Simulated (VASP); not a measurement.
# NaCl in VASP: work function with PBEsol

Aim: the work function of NaCl with PBEsol.

Program: VASP 6.6.1. These are calculated values, not measurements. Logs are shortened: lines on timing, memory, paths and dates and some standing lists are left out, and cuts for length are marked.

### Step 1. Starting point

The cell holds a slab with vacuum, 12 atoms: a = 3.962 Å, b = 3.962 Å, c = 28.007 Å, α = 90.00°, β = 90.00°, γ = 90.00°.

The cell was built by a generator and needn't be a form met in nature.

### Step 2. Work function, PBEsol

The input, INCAR:

```
ALGO = Fast
DIPOL = 0.5 0.5 0.500
EDIFF = 1E-6
ENCUT = 520
GGA = PS
IDIPOL = 3
ISIF = 2
ISMEAR = 0
KPAR = 4
LASPH = T
LCHARG = T
LDIPOL = T
LREAL = F
LVACPOTAV = T
LVHAR = T
LWAVE = F
NELM = 60
PREC = Accurate
SIGMA = 0.03
```

The input, KPOINTS:

```
k-points
0
Gamma
  7 7 1
```

The input, POSCAR:

```
NaCl                                    
1.0
    3.9618627500      0.0000000000      0.0000000000
    0.0000000000      3.9618627500      0.0000000000
    0.0000000000      0.0000000000     28.0073000000
  Na              Cl            
     6     6
Direct
     0.0000000000000000    0.0000000000000000    0.2519791621746241
     0.5000000000000000    0.5000000000000000    0.3490014841374935
     0.0000000000000000    0.0000000000000000    0.4502836467548027
     0.5000000000000000    0.5000000000000000    0.5497163532451973
     0.0000000000000000    0.0000000000000000    0.6509985158625063
     0.5000000000000000    0.5000000000000000    0.7480208378253758
     0.5000000000000000    0.5000000000000000    0.2483196977399751
     0.0000000000000000    0.0000000000000000    0.3502842784430890
     0.5000000000000000    0.5000000000000000    0.4496721165284312
     0.0000000000000000    0.0000000000000000    0.5503278834715688
     0.5000000000000000    0.5000000000000000    0.6497157215569109
     0.0000000000000000    0.0000000000000000    0.7516803022600248
```

Potentials or basis: VASP PAW PBE potentials, release 64 (Na_pv, Cl).

Started as:

```sh
$ cat potpaw_PBE.64/Na_pv/POTCAR potpaw_PBE.64/Cl/POTCAR > POTCAR
$ mpirun -np 4 vasp_std > vasp.out
```

OUTCAR:

```text
EDIFF = 1E-6
   ENCUT = 520
   GGA = PS
   ISIF = 2
   ISMEAR = 0
   LASPH = T
   LREAL = F
   NELM = 60
   PREC = Accurate

 ion  position               nearest neighbor table
   1  0.000  0.000  0.252-
   2  0.500  0.500  0.349-
   3  0.000  0.000  0.450-
   4  0.500  0.500  0.550-
   5  0.000  0.000  0.651-
   6  0.500  0.500  0.748-
   7  0.500  0.500  0.248-
   8  0.000  0.000  0.350-
   9  0.500  0.500  0.450-
  10  0.000  0.000  0.550-
  11  0.500  0.500  0.650-
  12  0.000  0.000  0.752-

  LATTYP: Found a simple tetragonal cell.
 ALAT       =     3.9618627500
 C/A-ratio  =     7.0692252022

  Lattice vectors:

 A1 = (   3.9618627500,   0.0000000000,   0.0000000000)
 A2 = (   0.0000000000,   3.9618627500,   0.0000000000)
 A3 = (   0.0000000000,   0.0000000000,  28.0073000000)

Analysis of symmetry for initial positions (statically):
=====================================================================
 Subroutine PRICEL returns:
 Original cell was already a primitive cell.

 Routine SETGRP: Setting up the symmetry group for a
 simple tetragonal supercell.

 Subroutine GETGRP returns: Found 16 space group operations
 (whereof  8 operations were pure point group operations)
 out of a pool of 16 trial point group operations.

The static configuration has the point symmetry C_4v.
 The point group associated with its full space group is D_4h.

Analysis of symmetry for dynamics (positions and initial velocities):
=====================================================================
 Subroutine PRICEL returns:
 Original cell was already a primitive cell.

 Routine SETGRP: Setting up the symmetry group for a
 simple tetragonal supercell.

 Subroutine GETGRP returns: Found 16 space group operations
 (whereof  8 operations were pure point group operations)
 out of a pool of 16 trial point group operations.

The dynamic configuration has the point symmetry C_4v.
 The point group associated with its full space group is D_4h.

 Subroutine INISYM returns: Found 16 space group operations
 (whereof  8 operations are pure point group operations),
 and found     1 'primitive' translations

----------------------------------------------------------------------------------------

                                     Primitive cell

  volume of cell :     439.6126

  direct lattice vectors                    reciprocal lattice vectors
     3.961862750  0.000000000  0.000000000     0.252406523  0.000000000  0.000000000
     0.000000000  3.961862750  0.000000000     0.000000000  0.252406523  0.000000000
     0.000000000  0.000000000 28.007300000     0.000000000  0.000000000  0.035704977

  length of vectors
     3.961862750  3.961862750 28.007300000     0.252406523  0.252406523  0.035704977

  position of ions in fractional coordinates (direct lattice)
     0.000000000  0.000000000  0.251979162
     0.500000000  0.500000000  0.349001484
     0.000000000  0.000000000  0.450283647
     0.500000000  0.500000000  0.549716353
     0.000000000  0.000000000  0.650998516
     0.500000000  0.500000000  0.748020838
     0.500000000  0.500000000  0.248319698
     0.000000000  0.000000000  0.350284278
     0.500000000  0.500000000  0.449672117
     0.000000000  0.000000000  0.550327883
     0.500000000  0.500000000  0.649715722
     0.000000000  0.000000000  0.751680302

  ion indices of the primitive-cell ions
   primitive index   ion index
                 1           1
                 2           2
                 3           3
                 4           4
                 5           5
                 6           6
                 7           7
                 8           8
                 9           9
                10          10
                11          11
                12          12

----------------------------------------------------------------------------------------

 KPOINTS: k-points

Automatic generation of k-mesh.
 Grid dimensions read from file:
 generate k-points for:    7    7    1

 Generating k-lattice:

  Cartesian coordinates                     Fractional coordinates (reciprocal lattice)
     0.036058075  0.000000000  0.000000000     0.142857143  0.000000000  0.000000000
     0.000000000  0.036058075  0.000000000     0.000000000  0.142857143  0.000000000
     0.000000000  0.000000000  0.035704977     0.000000000  0.000000000  1.000000000

  Length of vectors
     0.036058075  0.036058075  0.035704977

  Shift w.r.t. Gamma in fractional coordinates (k-lattice)
     0.000000000  0.000000000  0.000000000

 Subroutine IBZKPT returns following result:
 ===========================================

 Found     10 irreducible k-points:

 Following reciprocal coordinates:
            Coordinates               Weight
  0.000000  0.000000  0.000000      1.000000
  0.142857  0.000000  0.000000      4.000000
  0.285714  0.000000  0.000000      4.000000
  0.428571  0.000000  0.000000      4.000000
  0.142857  0.142857  0.000000      4.000000
  0.285714  0.142857  0.000000      8.000000
  0.428571  0.142857  0.000000      8.000000
  0.285714  0.285714  0.000000      4.000000
  0.428571  0.285714  0.000000      8.000000
  0.428571  0.428571  0.000000      4.000000
   k-points           NKPTS =     10   k-points in BZ     NKDIM =     10   number of bands    NBANDS=     50
   number of dos      NEDOS =    301   number of ions     NIONS =     12
   total plane-waves  NPLWV = 189000
   dimension x,y,z NGX =    30 NGY =   30 NGZ =  210
   dimension x,y,z NGXF=    60 NGYF=   60 NGZF=  420
   ions per type =               6   6
   NGX,Y,Z   is equivalent  to a cutoff of  12.59, 12.59, 12.47 a.u.
   NGXF,Y,Z  is equivalent  to a cutoff of  25.18, 25.18, 24.93 a.u.
 SYSTEM =  unknown system
   PREC   = accura    normal or accurate (medium, high low for compatibility)
   ISTART =      0    job   : 0-new  1-cont  2-samecut
   ICHARG =      2    charge: 1-file 2-atom 10-const
   ISPIN  =      1    spin polarized calculation?
   LNONCOLLINEAR =      F non collinear calculations
   LSORBIT =      F    spin-orbit coupling
   LASPH  =      T    aspherical Exc in radial PAW
   ENCUT  =  520.0 eV  38.22 Ry    6.18 a.u.   7.37  7.37 52.08*2*pi/ulx,y,z
   NELM   =     60;   NELMIN=  2; NELMDL= -5     # of ELM steps
   EDIFF  = 0.1E-05   stopping-criterion for ELM
   LREAL  =      F    real-space projection
   EDIFFG = 0.1E-04   stopping-criterion for IOM
   NSW    =      0    number of steps for IOM
   IBRION =     -1    ionic relax: 0-MD 1-quasi-New 2-CG
   NFREE  =      0    steps in history (QN), initial steepest desc. (CG)
   ISIF   =      2    stress and relaxation
   ISYM   =      2    0-nonsym 1-usesym 2-fastsym
   POTIM  = 0.5000    time-step for ionic-motion
   TEBEG  =    0.0;   TEEND  =   0.0 temperature during run
   PSTRESS=    0.0 pullay stress
   NELECT =      84.0000    total number of electrons
   NUPDOWN=      -1.0000    fix difference up-down
   EMIN   =  10.00;   EMAX   =-10.00  energy-range for DOS
   EFERMI =   0.00;   METHOD = LEGACY
   ISMEAR =     0;   SIGMA  =   0.03  broadening in eV -4-tet -1-fermi 0-gaus
   EFERMI_NEDOS =   21; number of points for ismear=-14 and -15
   IALGO  =     68    algorithm
   IMIX   =      4    mixing-type and parameters
     AMIX     =   0.40;   BMIX     =  1.00
     AMIX_MAG =   1.60;   BMIX_MAG =  1.00
  volume/ion in A,a.u.               =      36.63       247.22
  Fermi-wavevector in a.u.,A,eV,Ry     =   0.942927  1.781873 12.097084  0.889111
  Thomas-Fermi vector in A             =   2.070584
   LORBIT       =      0    0 simple, 1 ext, 2 COOP (PROOUT), +10 PAW based schemes
   GGA     = PS    functional components
   LHFCALC =     F    Hartree Fock is set to
   AEXX    =    0.0000 exact exchange contribution
   IVDW    =     0    specifies the selected vdW correction
   LEPSILON=     F    determine dielectric tensor
   LRPA    =     F    only Hartree local field effects (RPA)
 non-spin polarized calculation
 RMM-DIIS sequential band-by-band and
 Gauss-broadening in eV      SIGMA  =   0.03
  energy-cutoff  :      520.00
  volume of cell :      439.61
 maximum number of plane-waves:     11953
 NGX is ok and might be reduce to    30
   NGX = 15   NGY = 15   NGZ =105

 number of electron      83.9999974 magnetization

 dipolmoment           0.000000      0.000000     -0.000000 electrons x Angstroem

 Free energy of the ion-electron system (eV)
  ---------------------------------------------------
  ext. energy  EPLUGINS =         0.00000000
  ---------------------------------------------------
  free energy    TOTEN  =       -41.65597824 eV

  energy without entropy =      -41.65597824  energy(sigma->0) =      -41.65597824

 E-fermi :  -2.9345     XC(G=0):  -5.3883

 val. band max:       -3.0746566995   @ k =   0.0000   0.0000   0.0000
 cond. band min:       1.9400735811   @ k =   0.0000   0.0000   0.0000
 fundamental gap:      5.0147302806
 Fermi energy:        -2.9345102801

 k-point     1 :       0.0000    0.0000    0.0000
  band No.  band energies     occupation
      1     -23.9651      2.00000
      2     -23.9651      2.00000
      3     -23.9193      2.00000
      4     -23.9193      2.00000
      5     -23.9193      2.00000
      6     -23.9193      2.00000
[... 42 lines left out ...]
     49       4.9113      0.00000
     50       5.1823      0.00000

 k-point     2 :       0.1429    0.0000    0.0000
  band No.  band energies     occupation
      1     -23.9649      2.00000
      2     -23.9649      2.00000
      3     -23.9227      2.00000
      4     -23.9227      2.00000
      5     -23.9189      2.00000
      6     -23.9189      2.00000
[... 416 lines left out ...]
 k-point    10 :       0.4286    0.4286    0.0000
  band No.  band energies     occupation
      1     -23.9629      2.00000
      2     -23.9629      2.00000
      3     -23.9303      2.00000
      4     -23.9303      2.00000
      5     -23.9299      2.00000
      6     -23.9299      2.00000
[... 42 lines left out ...]
     49       5.3418      0.00000
     50       5.4746      0.00000

------------------------ aborting loop because EDIFF is reached ----------------------------------------

  FORCE on cell =-STRESS in cart. coord.  units (eV):
  Direction    XX          YY          ZZ          XY          YZ          ZX
  --------------------------------------------------------------------------------------
  -------------------------------------------------------------------------------------
  Total       -0.8999547     -0.8999547     -0.0863606      0.0000000      0.0000000      0.0000000
  in kB       -3.2799041     -3.2799041     -0.3147430      0.0000000      0.0000000      0.0000000
  external PRESSURE =      -2.2915171 kB  Pullay stress =       0.0000000 kB

 VOLUME and BASIS-vectors are now :
 -----------------------------------------------------------------------------
  energy-cutoff  :      520.00
  volume of cell :      439.61
      direct lattice vectors                 reciprocal lattice vectors
     3.961862750  0.000000000  0.000000000     0.252406523  0.000000000  0.000000000
     0.000000000  3.961862750  0.000000000     0.000000000  0.252406523  0.000000000
     0.000000000  0.000000000 28.007300000     0.000000000  0.000000000  0.035704977

 POSITION                                       TOTAL-FORCE (eV/Angst)
 -----------------------------------------------------------------------------------
      0.00000      0.00000      7.05726        -0.000000     -0.000000     -0.000821
      1.98093      1.98093      9.77459        -0.000000      0.000000     -0.000666
      0.00000      0.00000     12.61123        -0.000000     -0.000000     -0.004440
      1.98093      1.98093     15.39607        -0.000000      0.000000      0.004440
      0.00000      0.00000     18.23271        -0.000000     -0.000000      0.000666
      1.98093      1.98093     20.95004         0.000000      0.000000      0.000821
      1.98093      1.98093      6.95476        -0.000000      0.000000     -0.000571
      0.00000      0.00000      9.81052        -0.000000      0.000000      0.000783
      1.98093      1.98093     12.59410        -0.000000     -0.000000      0.005389
      0.00000      0.00000     15.41320        -0.000000      0.000000     -0.005389
      1.98093      1.98093     18.19678         0.000000     -0.000000     -0.000783
      0.00000      0.00000     21.05254        -0.000000      0.000000      0.000571
 -----------------------------------------------------------------------------------
    total drift:                                0.000000      0.000000      0.000000

  FREE ENERGIE OF THE ION-ELECTRON SYSTEM (eV)
  ---------------------------------------------------
  free  energy   TOTEN  =       -41.6559782431 eV

  energy  without entropy=      -41.6559782431  energy(sigma->0) =      -41.65597824

 vacuum level on the upper side and lower side of the slab         3.622         3.622
```

Wall time 2.3 min (4 MPI ranks of Intel Xeon Platinum 8488C (Sapphire Rapids), shared host); peak memory 0.52 GiB.

Results:

| Quantity | Value |
| --- | --- |
| Free energy | -41.6560 eV |
| Largest force | 0.005 eV/Å |
| Band gap on the k mesh | 5.01 eV, direct |
| Ionisation potential of the upper face | 6.70 eV |

Forces on the atoms (eV/Å):
```
Na   0.000  0.000 -0.001
Na   0.000  0.000 -0.001
Na   0.000  0.000 -0.004
Na   0.000  0.000  0.004
Na   0.000  0.000  0.001
Na   0.000  0.000  0.001
Cl   0.000  0.000 -0.001
Cl   0.000  0.000  0.001
Cl   0.000  0.000  0.005
Cl   0.000  0.000 -0.005
Cl   0.000  0.000 -0.001
Cl   0.000  0.000  0.001
```

Caveat: the PAW data sets were made with another functional, which shifts forces and pressure a little.
